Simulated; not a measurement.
Run, LaH2

input.yaml

```yaml
crystal:
  lattice:
    - [0.0, 2.770542, 2.770542]
    - [2.770542, 0.0, 2.770542]
    - [2.770542, 2.770542, 0.0]
  atoms:
    - { symbol: La, position: [0.0, 0.0, 0.0] }
    - { symbol: H, position: [0.25, 0.25, 0.25] }
    - { symbol: H, position: [0.75, 0.75, 0.75] }
  symmetry: { tolerance: 0.0003 }
kpoints:
  mp_grid: { grid: [11, 11, 11], shift: [0, 0, 0] }
  band_path:
    path:
      - [0.0, 0.0, 0.0]
      - [0.5, 0.0, 0.5]
      - [0.625, 0.25, 0.625]
      - [0.375, 0.375, 0.75]
      - [0.0, 0.0, 0.0]
      - [0.5, 0.5, 0.5]
      - [0.5, 0.25, 0.75]
      - [0.5, 0.0, 0.5]
    npoints: 8
magnetization:
  spin_polarized: false
scf:
  occupations: { method: fermi_dirac }
  lower_state_search: "off"
  max_iter: 200
hamiltonian:
  pseudopotentials: { kind: paw }
  xc: r2scan
basis:
  ecutwfc: 500
  fft_grid_basis: typed
output:
  forces: true
  stress: true
  eigenvalues: true
  bader: true
  populations: true
  elf: true
  write_potential: true
  volumetric_format: npy
  dos:
    e_range: [-12, 8]
    de: 0.05
    projected: { site_lists: { H: [H], La: [La] } }
checkpoint:
  read: saved_state
```

The run starts from an earlier solution of this cell. 

Excerpt of what it printed:

```
La: projections on atomic orbitals take those of the free atom [Kr 4d10] 4f0 5s2 5p6 5d1 6s2, of charge +0.00 (hamiltonian.pseudopotentials.projection_atoms); the dataset's partial waves leave at most 1.9e-5 of an orbital's norm unspanned inside its sphere
Pseudopotentials: kind: paw
Pseudopotential: La, paw, valence charge 11, recommended cutoff 500 eV (meta_gga), La.paw
Pseudopotential: H, paw, valence charge 1, recommended cutoff 500 eV (meta_gga), H.paw
Functional definition: r2SCAN
  exchange = r2scan_x(k0 = k0, k1 = k1, a1 = a1)
  correlation = r2scan_c
Crystal: 3 atoms, lattice volume = 42.533 Å³
Basis set: ecut = 500 eV, 1067 PW (Γ), exchange–correlation on 120×120×120 points (64 copies of the dense FFT grid, shifted against one another)
Bands: 11, of which v1, the nominal top of the filled ones, is band 7 counted from 1 (6 counted from 0)
Symmetry: 48 space group operations
Space group: Fm-3m (ITA 225), of the structure as read, at distance tolerance 1.0e-3 Å
k-points: 56 of 1331
Initial density: read from a saved state, or passed on in memory by an earlier SCF of this step, an earlier step, the calling program or the single point that the run made first
Functional: x = r2scan, c = r2scan; τ floored in thin density (d = 2e-4 eV/Å³)
SCF iter   1: F=-6298.7528 eV  Δρ=4.93e-4  dr2=4.76e-5  dr2_τ=5.37e-4
SCF iter   2: F=-6298.7528 eV  Δρ=2.28e-4  dr2=3.94e-6  dr2_τ=4.73e-6
SCF iter   3: F=-6298.7528 eV  Δρ=1.02e-4  dr2=8.17e-7  dr2_τ=9.11e-7
SCF iter   4: F=-6298.7528 eV  Δρ=4.56e-6  dr2=3.55e-9  dr2_τ=1.37e-9
Free energy (F): -6298.7528 eV
Harris-Foulkes:  -6298.7528 eV  (|F-HF|=1.19e-8)
Internal energy: -6298.7257 eV  (E = F + TS)
E sigma→0 (E₀):  -6298.7393 eV
Entropy (-TS):   -0.0271 eV (-9.034 meV/atom)
Fermi energy:    9.9605 eV
--- Per-component energies (eV) ---
  E_band       = -58.9270
  E_kinetic    = 221.0813
  E_local      = -355.2313  (includes V_loc(G=0)·N_el)
  E_nonlocal   = 96.6181
  E_hartree    = 110.3191
  E_xc         = -151.5422
  E_vxc        = -186.9246  (∫ρ·V_xc dr)
  E_paw        = -5438.6042  (= ΣΔE_a)
  E_vpaw       = -64.1639  (= ΣTr[D̂ρ^β])
  E_aug_tail   = -0.0008  (compensation charges beyond the density's cutoff)
  E_vtau       = 9.0556  (kinetic-family band-sum trace: ∫τ·v_τ [+ j·A + Jᵃ·Aᵃ] dr)
  E_ewald      = -781.4342
  E_core_change = 0.0685  (= ΣΔE_core)
  E_smearing   = -0.0271  (= −TS)
--- Stress (GPa, compression-positive) ---
        4.8814       0.0000       0.0000
        0.0000       4.8814       0.0000
        0.0000       0.0000       4.8814
  P = ⅓ Tr σ = 4.8814 GPa (48.814 kbar)
--- Löwdin populations: 3 sites ---
  site symbol       q [e]
     0     La     10.6005
     1      H      1.1881
     2      H      1.1881
  spilling = 0.0018 (of n_electrons = 13.0000)
--- Bader charges: 3 sites ---
  site symbol  charge [e]  shift [e]
     0     La      1.5504     0.0000
     1      H     -0.7752     0.0000
     2      H     -0.7752     0.0000
```

Absolute energies hang on the potentials; compare differences alone.

Origin: a known structure type with other elements, at an estimated volume, so it need not be a known compound. Caveats: f levels without a U or exact exchange are poorly placed.

The run behind this (3 atoms in its input) took 16 s (wall time) on one thread (processor not recorded). The program was a development build.
